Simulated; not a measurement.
Theory: DFT PBE, scalar-relativistic, plane waves, PAW. Settings: cutoff 420 eV, Γ-centred meshes spaced at most about 0.3 Å⁻¹, and about 0.25 Å⁻¹ or finer for metals (2π included), Gaussian smearing. No spin polarisation.

Temperature and zero-point effects are left out.

Compare these two cells of Ti₂WN₃, each relaxed at this level.

A.

```yaml
crystal:
  lattice:
    - [2.97412, 0.00000, 0.00000]
    - [-1.48706, 2.57566, 0.00000]
    - [0.00000, 0.00000, 7.66115]
  atoms:
    - { symbol: Ti, position: [0.33333, 0.66667, 0.65611] }
    - { symbol: Ti, position: [0.66667, 0.33333, 0.34389] }
    - { symbol: W, position: [0.00000, 0.00000, 0.00000] }
    - { symbol: N, position: [0.66667, 0.33333, 0.82419] }
    - { symbol: N, position: [0.33333, 0.66667, 0.17581] }
    - { symbol: N, position: [0.00000, 0.00000, 0.50000] }
```

B.

```yaml
crystal:
  lattice:
    - [2.87786, 0.00000, 0.00000]
    - [-1.43893, 2.49230, 0.00000]
    - [0.00000, 0.00000, 8.33174]
  atoms:
    - { symbol: Ti, position: [0.00000, 0.00000, 0.84030] }
    - { symbol: Ti, position: [0.00000, 0.00000, 0.15970] }
    - { symbol: W, position: [0.00000, 0.00000, 0.50000] }
    - { symbol: N, position: [0.66667, 0.33333, 0.66092] }
    - { symbol: N, position: [0.66667, 0.33333, 0.00000] }
    - { symbol: N, position: [0.66667, 0.33333, 0.33908] }
```

**Question.** Which form is favoured at zero pressure, and by what margin per atom?

**Answer.** B is lower, by 19 meV/atom. A has Ti and W ordered on rock salt sites, space group P-3m1 (No. 164), 9.8 Å³/atom and no gap on its mesh; B has Ti and W ordered on tungsten carbide sites, space group P-6m2 (No. 187), 10.0 Å³/atom and no gap. In A, around Ti lie 6 N at 2.09–2.15 Å, 9 Ti at 2.94–2.97 Å and 3 W at 3.14 Å; around W lie 6 N at 2.18 Å, 6 W at 2.97 Å and 6 Ti at 3.14 Å; N on a site of symmetry 3m is surrounded by 3 Ti at 2.15 Å and 3 W at 2.18 Å; 1 more site not described. In B, Ti has 6 N at 2.13–2.23 Å, 1 Ti at 2.66 Å, 1 W at 2.84 Å and 6 Ti at 2.88 Å; W is surrounded by 6 N at 2.13 Å, 2 Ti at 2.84 Å and 6 W at 2.88 Å; N on a site of symmetry 3m has 3 W at 2.13 Å and 3 Ti at 2.23 Å; 1 more site not described. Both come from invented guesses. Shaken at random and relaxed again, B came back. The lowest form computed isn't among them: it has Ti and W ordered on tungsten carbide sites, space group R32 (No. 155), 9.9 Å³/atom and lies 27 meV/atom below the best shown.

For metals, differences of a few meV/atom aren't resolved. These runs have no spin–orbit coupling, which can matter for W. Cells without such a test can be saddle points. Some structure types and database cells were kept out of the candidates from the start, so a known form may be missing.
